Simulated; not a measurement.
Here is an unrelaxed guess for Sc2GaS.

```
CELL_PARAMETERS angstrom
4.02946 0.00000 0.00000
0.00000 4.02946 0.00000
0.00000 0.00000 3.94208
ATOMIC_POSITIONS crystal
Sc 0.00000 0.50000 0.50000
Sc 0.50000 0.00000 0.50000
Ga 0.50000 0.50000 0.00000
S 0.00000 0.00000 0.00000
```

These are results of DFT PBE, scalar-relativistic, plane waves, PAW, not measurements. Cutoff 420 eV; k points 4×4×4 on the computed 4-atom cell (Γ-centred); Gaussian smearing, width 0.10 eV; no spin polarisation.

Formation energies are uncorrected and refer to the elements' standard structures at the same level.

Task: What does a single point on this coarse mesh give?

Result: The pressure is 11.3 GPa (the mean over three directions, positive in compression), the largest force is 0.00 eV/Å (symmetry fixes the atoms), and the energy is −0.47 eV/atom against the elements. The shortest distance is 2.82 Å.

Task: Is it a good guess?

Result: A rough one: relaxing gains about 0.33 eV/atom (the start's value is from the coarse mesh, so the gain is rough) in 18 ionic steps and ends at −0.80 eV/atom on the finer mesh. The symmetry stays P4/mmm (No. 123). The volume per atom grows by 16.4 %, from 16.0 to 18.6 Å³. The shortest distance goes from 2.82 Å (Sc–Ga and Sc–S) to 2.90 Å (Sc–Ga and Sc–S). The ratio c/a of the conventional cell changes by a factor of 0.67. Conventional cell: a = 4.837 Å, c = 3.184 Å. Sc has 4 Ga at 2.90 Å, 4 S at 2.90 Å, 2 Sc at 3.18 Å and 4 Sc at 3.42 Å; Ga is surrounded by 8 Sc at 2.90 Å, 2 Ga at 3.18 Å and 4 S at 3.42 Å; around S lie 8 Sc at 2.90 Å, 2 S at 3.18 Å and 4 Ga at 3.42 Å.

The last run used a 10×10×14 mesh (in the run's order of axes) for its 4-atom cell and Gaussian smearing of 0.10 eV. An odd number of electrons in the primitive cell allows no gap without spin; a larger cell or a magnetic state could open one. The reference form of S is held partly by dispersion forces, which this level lacks. The relaxation can't lower the symmetry of the start, and the grade says only how near the guess is to its own end. A structure relaxed within its symmetry needn't be a true minimum. Another cell of Sc2GaS relaxed alike, in P4/mmm, lies 166 meV/atom lower, so this cell isn't the stable form at this level.

Wall times with 4 atoms in the input, where recorded: PBE single point (2 runs), 3.3 to 21 s each; PBE cell relaxation (4 runs), 16 s to 3.5 min each. They ran on one thread of Intel Xeon Platinum 8175M (Skylake/Cascade Lake). Launch command: `dft run input.yaml --threads 1 --pin off --max-ram 2560MiB --backend cpu --events-out ev --progress --plain --runs-dir out`. Each time covers all that its run computed. The hosts were shared with other jobs. The program was a development build.
